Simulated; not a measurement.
A relaxed cell of AlB2N3 is given with its symmetry left out. The cell was found from a structure generator's guess, not taken from experiment.

Level of theory: DFT PBE, scalar-relativistic, plane waves, PAW. Cutoff 420 eV, Γ-centred mesh, Gaussian smearing, no spin polarisation.

```
Al B N
1.0
     4.07665   -2.34757    0.00000
     4.07665    2.34757    0.00000
    -1.60025    0.00000    3.76218
Al B N
1 2 3
Direct
  0.66722 0.33278 0.00000
  0.33298 0.99944 0.99898
  0.00056 0.66702 0.00102
  0.28509 0.71491 0.00000
  0.04645 0.33221 0.99193
  0.66779 0.95355 0.00807
```

Formation energies are uncorrected and refer to the elements' standard structures at the same level (N₂ as a molecule).

(1) Find its symmetry and describe it.

(2) How far does it lie from the elements in energy?

(3) Is it a metal?

## Answers

(1) C2 (No. 5). Conventional cell: a = 8.153 Å, b = 4.695 Å, c = 4.088 Å, β = 113.0°. Al is surrounded by 3 N at 1.79 Å; around B lie 3 N at 1.47 Å; around N on a site of symmetry 2 lie 2 B at 1.47 Å and 1 Al at 1.79 Å; N on a site of symmetry 1 is surrounded by 2 B at 1.47 Å and 1 Al at 1.79 Å.

(2) −1.001 eV/atom.

(3) No, the gap on the 6×6×6 mesh is 3.22 eV.

The last run used a 6×6×6 mesh for its 6-atom cell and Gaussian smearing of 0.02 eV. Weakly bound directions are ill-defined at this level, which has no dispersion term. Kohn–Sham gaps at this level usually fall short of measured ones. A structure relaxed within its symmetry needn't be a true minimum. Another cell of AlB2N3 relaxed alike, in P-1, lies 56 meV/atom lower, so this cell isn't the stable form at this level.

Wall times, where recorded: PBE single point (6 atoms), 4.4 s; PBE cell relaxation (3 runs, 6 to 12 atoms), 63 s to 4.9 min each. They ran on one thread of Arm Neoverse V1. Launch command: `dft run input.yaml --threads 1 --pin off --max-ram 2560MiB --backend cpu --events-out ev --progress --plain --runs-dir out`. This isn't a like-for-like benchmark. The hosts were shared, and the program was a development build.
